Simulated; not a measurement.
## TlCl: stable or not

The cell was found from a structure generator's guess, not taken from experiment.

These are results of an electronic-structure code, DFT PBE, scalar-relativistic, plane waves, PAW, not measurements. Plane waves to 420 eV, a 6×6×4 mesh through Γ for the 4-atom cell and 0.02 eV Gaussian smearing; no spin polarisation.

Space group P6_3/mmc (No. 194). a = 4.484 Å, b = 4.484 Å, c = 7.950 Å, α = 90.00°, β = 90.00°, γ = 120.00°
```json
{"atom": "Tl", "site": "2d", "symmetry": "-6m2", "x": "0.6667", "y": "0.3333", "z": "0.2500"}
{"atom": "Cl", "site": "2a", "symmetry": "-3m.", "x": "0.0000", "y": "0.0000", "z": "0.0000"}
```

The zero of energy is the elements' standard structures at the same level (Cl₂ as a molecule); no fitted shifts are applied.

Question: These tests were run: energy against the elements; random kick, then relaxation without symmetry; phonons on a 2×2×1 q mesh; elastic tensor. What do they show?

Answer:

| test | result |
| --- | --- |
| energy against the elements | −1.033 eV/atom |
| random kick, then relaxation without symmetry | returns |
| phonons on a 2×2×1 q mesh | no imaginary mode on the mesh |
| elastic tensor | least eigenvalue 2 GPa |

It fails none of these tests. Other phases of the system weren't compared here, so this isn't yet thermodynamic stability.

These runs have no spin–orbit coupling, which can matter for Tl. The kick test ran on a coarse mesh. The run for the phonons used a 6×6×4 k mesh. The run for the elastic tensor used a 6×6×4 k mesh.

Wall time of the runs, where recorded: PBE single point (4 atoms), 2.4 s; PBE cell relaxation (4 atoms), 9.5 s; PBE elastic-constant run (4 atoms), 2.2 min; PBE phonon run, 3.8 min. They ran on one thread of Intel Xeon Platinum 8488C (Sapphire Rapids). The times give a sense of scale, and aren't a controlled comparison. The hosts were shared, so the times are rough. The program was a development build.
